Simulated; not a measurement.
## Equation of state of lithium, simple cubic

Level of theory: DFT, revPBE, plane waves (420 eV) with PAW, scalar-relativistic. The PAW files were generated under PBE, with cores re-solved for the functional.

The cell is scaled uniformly from the relaxed one, with fractional coordinates and shape fixed. Energies are extrapolated to zero smearing, pressures are those at the given smearing. Magnetic state: spin not included.

```
V (Å³/atom)  E − E₀ (meV/atom)  P (GPa)
     18.829               12.6     1.80
     19.685                5.1     1.09
     20.541                1.1     0.49
     21.397                0.0     0.00
     22.253                1.4    -0.42
     23.109                4.8    -0.78
     23.964                9.9    -1.07
```

(1) Fit a third-order Birch-Murnaghan equation.

Results:

(1) V₀ = 21.33 Å³/atom, B₀ = 11.6 GPa, B₀′ = 3.3.

Cost: 7 timed runs behind this (revPBE equation of state) needed 0.41 to 0.68 s of wall time each (median 0.58 s), on 2 threads (processor not recorded). The program was a development build.
